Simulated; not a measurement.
**Mn started on an In site in bixbyite In2O3, 80 atoms, charge +2**

These are results of an electronic-structure code, DFT, PBEsol, PAW, plane waves, not measurements.

Command:

```sh
dft run in.yaml --threads 8 --pin off --max-ram 118750MiB --runs-dir r --events-out ev --progress --plain --backend cuda --devices 0, --max-vram 170GiB
```

The input less its lattice and atoms:

```yaml
crystal:
  symmetry: { detect: false }
kpoints:
  mp_grid: { grid: [1, 1, 1], shift: [0.25, 0.25, 0.25] }
hamiltonian:
  xc: pbesol
total_charge: 2
scf:
  occupations: { method: fermi_dirac, width: 0.01 }
relax:
  f_tol: 0.03
  max_steps: 80
  escape_saddle: false
  adjacent_minimum: "off"
output:
  forces: true
  eigenvalues: true
  populations: true
  charged_corrections: { epsilon: 9 }
```

Start:

```
In O Mn
1.0
    10.16144    0.00000    0.00000
     0.00000   10.16144    0.00000
     0.00000    0.00000   10.16144
In O Mn
31 48 1
Direct
  0.25008 0.24861 0.25076
  0.46854 0.99975 0.25171
  0.03607 0.99984 0.74860
  0.24911 0.46665 0.00101
  0.74974 0.03290 0.00003
  0.99860 0.24843 0.46209
  0.99872 0.75138 0.03548
  0.03365 0.50242 0.25130
  0.24957 0.03365 0.50209
  0.50084 0.25052 0.03382
  0.74642 0.53616 0.00631
  0.25332 0.96634 0.99613
  0.50169 0.24800 0.53590
  0.53606 0.99826 0.74840
  0.96563 0.99828 0.24646
  0.75165 0.24699 0.25395
  0.74803 0.46662 0.50044
  0.25068 0.53342 0.50064
  0.00162 0.74955 0.53320
  0.00276 0.25102 0.96508
  0.25061 0.75076 0.25161
  0.50192 0.75051 0.46495
  0.24700 0.24808 0.74821
  0.46946 0.50005 0.74940
  0.75033 0.74873 0.75110
  0.24967 0.75151 0.74391
  0.74808 0.74826 0.24779
  0.74959 0.25080 0.74829
  0.96787 0.50184 0.75197
  0.74658 0.96619 0.49983
  0.50096 0.75119 0.96842
  0.38783 0.15348 0.37955
  0.61279 0.34666 0.38135
  0.11152 0.15340 0.61565
  0.38222 0.38906 0.15566
  0.38238 0.60951 0.34373
  0.61753 0.10812 0.15497
  0.15682 0.38271 0.39207
  0.34419 0.37823 0.60722
  0.15168 0.61550 0.10977
  0.10709 0.34683 0.11805
  0.11848 0.10770 0.34782
  0.34619 0.11805 0.11156
  0.61024 0.65249 0.11984
  0.38799 0.84854 0.11676
  0.84461 0.88395 0.11102
  0.65741 0.38345 0.10814
  0.88288 0.11285 0.84430
  0.65403 0.11766 0.61120
  0.84360 0.11884 0.38803
  0.37865 0.11297 0.65566
  0.88835 0.34427 0.61817
  0.88989 0.15481 0.12340
  0.88314 0.38828 0.34897
  0.88108 0.60975 0.15564
  0.10995 0.84370 0.88065
  0.12056 0.61051 0.65721
  0.11760 0.39029 0.84473
  0.10931 0.65202 0.38244
  0.61697 0.88808 0.34243
  0.11550 0.89286 0.15425
  0.34882 0.88238 0.38952
  0.15685 0.88156 0.61271
  0.34170 0.61767 0.88972
  0.39196 0.34133 0.87853
  0.60956 0.15685 0.88157
  0.15294 0.11836 0.89377
  0.89395 0.65595 0.88248
  0.88088 0.89085 0.65485
  0.65377 0.88119 0.88861
  0.60649 0.84499 0.61842
  0.38605 0.65780 0.61760
  0.88816 0.84531 0.38361
  0.61816 0.60827 0.84294
  0.61710 0.39044 0.65195
  0.38479 0.88943 0.84434
  0.84764 0.61847 0.60755
  0.65360 0.61910 0.39209
  0.84678 0.38081 0.89172
  0.53298 0.50170 0.25191
```

Steps:

```
 step  energy less the first (eV)  largest force component (eV/Å)
start                       0.000                           2.260
    1                      -2.684                           1.257
    2                      -3.540                           0.917
    3                      -3.716                           0.875
    4                      -3.766                           0.453
    5                      -3.857                           0.098
    6                      -3.861                           0.025
```

End:

```xyz
80
Lattice="10.1614 0.0000 0.0000 0.0000 10.1614 0.0000 0.0000 0.0000 10.1614" Properties=species:S:1:pos:R:3 pbc="T T T"
In    2.5616    2.5403    2.5663
In    4.7785   10.1611    2.5410
In    0.3450   10.1604    7.6216
In    2.5384    4.7628   10.1468
In    7.6331    0.3366   10.1530
In   10.1572    2.5277    4.7547
In   10.1573    7.6318    0.3279
In    0.3566    5.0800    2.5408
In    2.5465    0.3250    5.0821
In    5.1231    2.5596    0.3598
In    7.6345    5.3562    0.0177
In    2.5473    9.8345   10.1612
In    5.0306    2.5561    5.4412
In    5.4137   10.1600    7.6216
In    9.8336   10.1602    2.5408
In    7.6655    2.5615    2.4926
In    7.6358    4.8027    5.0645
In    2.5388    5.3982    5.0961
In    0.0205    7.6260    5.4291
In    0.0207    2.5343    9.8138
In    2.5624    7.6197    2.5155
In    5.1227    7.6004    4.7212
In    2.5311    2.5300    7.6457
In    4.7411    5.0799    7.6212
In    7.6289    7.6368    7.6526
In    2.5312    7.6296    7.5980
In    7.6641    7.5972    2.5872
In    7.6292    2.5225    7.5906
In    9.8123    5.0800    7.6217
In    7.6331    9.8228    5.0900
In    5.0312    7.6025    9.8038
O     4.0085    1.5739    3.8852
O     5.8843    3.8264    3.6526
O     1.1177    1.5658    6.2864
O     4.0480    4.1131    1.6742
O     4.0490    6.0540    3.4054
O     6.3098    1.1441    1.5808
O     1.5648    3.8767    3.9636
O     3.4957    3.8790    6.2405
O     1.5647    6.2836    1.1183
O     1.1969    3.5192    1.2039
O     1.2150    1.1144    3.5225
O     3.5443    1.2377    1.1394
O     5.8884    6.3338    1.4256
O     4.0074    8.5882    1.1957
O     8.5689    8.9383    1.1345
O     6.6136    3.9469    1.2323
O     8.9624    1.1106    8.5887
O     6.6219    1.2233    6.1566
O     8.5686    1.2209    3.9455
O     3.8713    1.1190    6.6540
O     9.0233    3.5351    6.2643
O     9.0761    1.5682    1.1903
O     8.9284    3.9704    3.5199
O     8.9286    6.1891    1.5621
O     1.1173    8.5931    8.9575
O     1.1896    6.1925    6.6408
O     1.1897    3.9665    8.6019
O     1.1978    6.6414    3.8781
O     6.3093    9.0135    3.5007
O     1.2154    9.0463    1.5598
O     3.5445    8.9239    3.9424
O     1.5760    8.9609    6.1874
O     3.4965    6.2807    9.0014
O     3.9659    3.5328    9.0214
O     6.2056    1.5736    8.9537
O     1.5766    1.1986    9.0571
O     9.0240    6.6252    8.9786
O     8.9617    9.0487    6.6545
O     6.6224    8.9354    9.0869
O     6.2047    8.5852    6.2896
O     3.9665    6.6280    6.2216
O     9.0755    8.5915    3.8910
O     6.2694    6.1790    8.6978
O     6.2687    3.9804    6.5438
O     3.8714    9.0408    8.5894
O     8.5758    6.3107    6.1986
O     6.6125    6.2097    3.8489
O     8.5771    3.8501    9.0436
Mn    5.3356    5.0802    2.5407
```

The calculation finished and met its thresholds.

Time: 7.8 s of wall time on one NVIDIA GB200 with 8 processor threads, on a host shared with other runs; peak host memory 1.9 GiB.

Question: How much energy did the relaxation gain, and which atom moved most?

Answer: 3.86 eV in 6 steps, from a start with small random displacements; atom 33 (O) moved 0.51 Å, the median atom 0.05 Å (drift of the whole cell removed).

The run had no spin, and a state with a moment may lie lower. The one k point has no symmetry partners, which can distort the end along one axis.
